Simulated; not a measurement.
## Is this CaTi structure a true minimum?

Method: DFT PBE, scalar-relativistic, plane waves, PAW. Plane waves to 420 eV, a k mesh through Γ of 18×18×12 on the computed 2-atom cell and Gaussian smearing (0.10 eV); no spin polarisation.

The cell below (2 atoms, P4/mmm (No. 123)) is relaxed within its symmetry. It is a trial structure, and others of CaTi can lie lower.

```
CELL_PARAMETERS angstrom
3.17747 0.00000 0.00000
0.00000 3.17747 0.00000
0.00000 0.00000 5.05624
ATOMIC_POSITIONS crystal
Ca 0.50000 0.50000 0.50000
Ti 0.00000 0.00000 0.00000
```

For the test a repeat of it with 8 atoms was strained at random by about 1.5 %, the atoms were moved at random (σ = 0.05 Å), and all was relaxed without symmetry on a coarse k mesh with 0.1 eV smearing.

For metals, differences of a few meV/atom aren't resolved.

Does it come back?

It returns to P4/mmm (No. 123), within 1 meV/atom of the start's energy. No instability shows in this cell, though one random start can't exclude a very soft mode.

Cost: 3 runs of about 8.7 core-minutes in all, on Arm Neoverse V1 (shared hosts).